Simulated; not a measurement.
TlF (CsCl type), relaxed with r2SCAN in a PAW code. Space group Pm-3m (No. 221), cubic; a = 3.360 Å in the conventional setting, 18.97 Å³ an atom. Tl has 8 F at 2.91 Å; F has 8 Tl at 2.91 Å.

The axes x, y and z are those of this cell:
```yaml
crystal:
  lattice:
    - [3.36008, 0.00000, 0.00000]
    - [0.00000, 3.36008, 0.00000]
    - [0.00000, 0.00000, 3.36008]
  atoms:
    - { symbol: Tl, position: [0.00000, 0.00000, 0.00000] }
    - { symbol: F, position: [0.50000, 0.50000, 0.50000] }
```

Unstrained: With r2SCAN the valence top lies at R and the conduction bottom at X, 1.725 eV higher; the smallest vertical gap, at X, is 2.209 eV. HSE06 gives an indirect gap of 1.812 eV, from R to X; the least direct gap is 2.814 eV at X. Meshes: r2SCAN 8×8×8, HSE06 6×6×6. Strains are changes of length per length, and xy shears are angles. After each strain the atoms were relaxed again with r2SCAN within the symmetry that the strain leaves, so tilts or polar shifts that break it weren't tested; points keep the names that they have in the unstrained zone. Values at 0 K without nuclear motion; spin polarisation is off, and the phase may be a hypothetical one.

(1) One strain changed the r2SCAN stress by xx -2.66, yy -2.66, zz +0.05 GPa (compression positive) and the gap by +0.101 eV (r2SCAN), +0.114 eV (HSE06). Which kind of strain was it, and roughly how large?

(2) Estimate what xy shear, engineering strain (angle) +2.19 % does to the gap.

## Answers

(1) Epitaxial +3.0 % in the xy plane, free normal strain -1.74 %. The pattern of the stress gives the kind; the size needs the stiffness, so it is an estimate.

(2) r2SCAN: the gap goes from 1.725 to 1.718 eV (-0.007 eV). The r2SCAN energy rises by 0.1 meV an atom.

Spin-orbit coupling is left out; in compounds of Pb, Bi, Tl or Hg it can lower a gap by up to about 1 eV, split its edges or invert the bands.

The meshes of the hybrids are coarse, so their gaps aren't converged to the digits shown.

Run times: 9 timed runs behind this (inputs of 2 atoms) took 2.7 s to 2.4 min of wall time each (median 13 s), on 2 to 4 threads of Intel Xeon at 2.5 GHz (Skylake/Cascade Lake), where recorded. Among them: r2SCAN single point (3 runs), 5.7 to 11 s each on 2 to 4 threads; r2SCAN relaxation, 13 s on 2 threads; HSE06 single point (2 runs), 2.2 to 2.4 min each on 2 to 4 threads. The times give a sense of scale, and aren't a controlled comparison. Some hosts were shared, so the times are rough. The program was a development build.
